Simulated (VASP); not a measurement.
# BaH₂ in VASP 6.6.1, single-point calculation

INCAR

```
NBANDS = 13
ISIF = 2
LWAVE = .FALSE.
PREC = Accurate
NSW = 0
SIGMA = 0.02
NELM = 120
GGA = PE
LREAL = Auto
EDIFF = 1E-7
LASPH = .TRUE.
IBRION = -1
ISMEAR = -1
ENCUT = 520
LCHARG = .FALSE.
```

KPOINTS

```
KPOINTS created by Atomic Simulation Environment
0
Gamma
6 6 6
0 0 0
```

POSCAR

```
Ba H
 1.0000000000000000
     0.1955000000000000    3.1987999999999999    3.1617999999999999
     3.2440000000000002    0.0744000000000000    3.2829000000000002
     3.3098000000000001    3.3856999999999999    0.0086000000000000
 Ba  H
   1   2
Cartesian
  3.5094010400000002  6.5629958299999993  3.1654099499999999
  1.7487948099999999  1.6022370600000000  1.5636638899999999
  5.1684149399999999  4.8935126400000000  4.9366614599999998
```

The recommended PBE PAW datasets give the neutral cell 12 valence electrons.

Command

```
mpirun -np 1 vasp_std
```

OSZICAR

```
N       E                     dE             d eps       ncg     rms          rms(c)
DAV:   1     0.543926074588E+02    0.54393E+02   -0.50520E+03  2912   0.773E+02
DAV:   2    -0.766760559656E+01   -0.62060E+02   -0.58935E+02  3875   0.142E+02
DAV:   3    -0.108364961194E+02   -0.31689E+01   -0.31554E+01  4013   0.332E+01
DAV:   4    -0.109015610705E+02   -0.65065E-01   -0.65052E-01  3638   0.429E+00
DAV:   5    -0.109027734898E+02   -0.12124E-02   -0.12124E-02  3853   0.472E-01    0.537E+00
DAV:   6    -0.101374064038E+02    0.76537E+00   -0.43773E-01  3282   0.330E+00    0.278E+00
DAV:   7    -0.996779777553E+01    0.16961E+00   -0.57056E-01  3467   0.371E+00    0.784E-01
DAV:   8    -0.999583877483E+01   -0.28041E-01   -0.66365E-02  3152   0.149E+00    0.348E-01
DAV:   9    -0.999632124337E+01   -0.48247E-03   -0.89482E-03  3677   0.545E-01    0.193E-01
DAV:  10    -0.999720695790E+01   -0.88571E-03   -0.27737E-03  3127   0.251E-01    0.281E-02
DAV:  11    -0.999725689170E+01   -0.49934E-04   -0.25049E-04  3662   0.826E-02    0.224E-02
DAV:  12    -0.999725569955E+01    0.11921E-05   -0.24415E-05  3407   0.272E-02    0.829E-03
DAV:  13    -0.999725903652E+01   -0.33370E-05   -0.10671E-05  3317   0.161E-02    0.303E-03
DAV:  14    -0.999725885613E+01    0.18039E-06   -0.59813E-07  3817   0.381E-03    0.372E-04
DAV:  15    -0.999725891814E+01   -0.62005E-07   -0.33948E-08  3299   0.127E-03
   1 F= -.99972589E+01 E0= -.99972589E+01  d E =-.178536E-12
```

Standard output (part)

```
POSCAR found type information on POSCAR BaH
 POSCAR found :  2 types and       3 ions
|     You have a (more or less) 'small supercell' and for smaller cells       |
|     it is recommended to use the reciprocal-space projection scheme!        |
|     The real-space optimization is not efficient for small cells and it     |
|     is also less accurate ...                                               |
|     Therefore, set LREAL=.FALSE. in the INCAR file.                         |
 LDA part: xc-table for (Slater+PW92), standard interpolation
 POSCAR, INCAR and KPOINTS ok, starting setup
 WAVECAR not read
 entering main loop
```

From OUTCAR

```
k-points           NKPTS =    112   k-points in BZ     NKDIM =    112   number of bands    NBANDS=     13

   NELECT =      12.0000    total number of electrons

   dimension x,y,z NGX =    36 NGY =   36 NGZ =   36
   dimension x,y,z NGXF=    72 NGYF=   72 NGZF=   72

  energy-cutoff  :      520.00
  volume of cell :       66.44
      direct lattice vectors                 reciprocal lattice vectors
     0.195500000  3.198800000  3.161800000    -0.167274372  0.163113977  0.161595657
     3.244000000  0.074400000  3.282900000     0.160699178 -0.157476099  0.149382585
     3.309800000  3.385700000  0.008600000     0.154509036  0.144710763 -0.155957779

 k-points in reciprocal lattice and weights: KPOINTS created by Atomic Simulation Env
   0.00000000  0.00000000  0.00000000       0.005
   0.16666667 -0.00000000 -0.00000000       0.009
   0.33333333 -0.00000000 -0.00000000       0.009
   0.50000000 -0.00000000 -0.00000000       0.005
   0.00000000  0.16666667  0.00000000       0.009
   0.16666667  0.16666667 -0.00000000       0.009
   0.33333333  0.16666667 -0.00000000       0.009
   0.50000000  0.16666667 -0.00000000       0.009
   ...

 E-fermi :   0.5118

 k-point     1 :       0.0000    0.0000    0.0000
  band No.  band energies     occupation
      1     -26.9433      2.00000
      2     -11.9621      2.00000
      3     -11.9485      2.00000
      4     -11.8989      2.00000
      5      -3.4570      2.00000
      6       0.0323      2.00000
      7       3.0552      0.00000
      8       3.2293      0.00000
      9       3.7936      0.00000
     10       5.1632      0.00000
     11       5.3151      0.00000
     12       7.8333      0.00000
     13       9.6550      0.00000

 k-point     2 :       0.1667   -0.0000   -0.0000
  band No.  band energies     occupation
      1     -26.9311      2.00000
      2     -12.0497      2.00000
      3     -11.9806      2.00000
      4     -11.9689      2.00000
      5      -3.0222      2.00000
      6      -0.5790      2.00000
      7       3.3360      0.00000
      8       3.5263      0.00000
      9       4.7633      0.00000
     10       4.8315      0.00000
     11       5.0479      0.00000
     12       6.8722      0.00000
     13      10.8036      0.00000

 k-point     3 :       0.3333   -0.0000   -0.0000
  band No.  band energies     occupation
      1     -26.9065      2.00000
      2     -12.3215      2.00000
      3     -12.0263      2.00000
      4     -12.0060      2.00000
      5      -2.3894      2.00000
      6      -0.9337      2.00000
      7       3.3614      0.00000
      8       3.5583      0.00000
      9       5.2209      0.00000
     10       5.3369      0.00000
     11       5.4132      0.00000
     12       7.8136      0.00000
     13       9.0623      0.00000

 k-point     4 :       0.5000   -0.0000   -0.0000
  band No.  band energies     occupation
      1     -26.8942      2.00000
      2     -12.4481      2.00000
      3     -12.0491      2.00000
      4     -12.0235      2.00000
      5      -2.3972      2.00000
      6      -0.5587      2.00000
      7       3.1705      0.00000
      8       3.3682      0.00000
      9       5.1497      0.00000
     10       6.2856      0.00000
     11       6.5044      0.00000
     12       7.4140      0.00000
     13       9.0920      0.00000

 ...

  Total       -0.1563531     -0.4570782     -0.2517128     -0.6591066      0.4170709     -0.4551625
  in kB       -3.7702076    -11.0217211     -6.0696581    -15.8933160     10.0570073    -10.9755268
  external PRESSURE =      -6.9538623 kB  Pullay stress =       0.0000000 kB

 POSITION                                       TOTAL-FORCE (eV/Angst)
 -----------------------------------------------------------------------------------
      3.50940      6.56300      3.16541         0.142967     -0.119699     -0.027884
      1.74879      1.60224      1.56366         0.034559     -0.042607      0.018331
      5.16841      4.89351      4.93666        -0.177527      0.162306      0.009553
 -----------------------------------------------------------------------------------
    total drift:                                0.000240      0.000133     -0.000265

  FREE ENERGIE OF THE ION-ELECTRON SYSTEM (eV)
  ---------------------------------------------------
  free  energy   TOTEN  =        -9.9972589181 eV

  energy  without entropy=       -9.9972589181  energy(sigma->0) =       -9.99725892
```

It converged. Results: gap between bands v and c on the k mesh 1.27 eV; least direct gap on the k mesh 2.17 eV; pressure -0.7 GPa; largest force 0.24 eV/Å. Band v is the last that the valence electrons fill when counted band by band, and c is the next.

On sound settings PBE gives a gap of 1.27 eV on its mesh and a pressure of -0.7 GPa for the intended cell.

The run took about 68 s on one core of a shared host (Intel Xeon 6975P-C) and held 0.22 GiB at most.
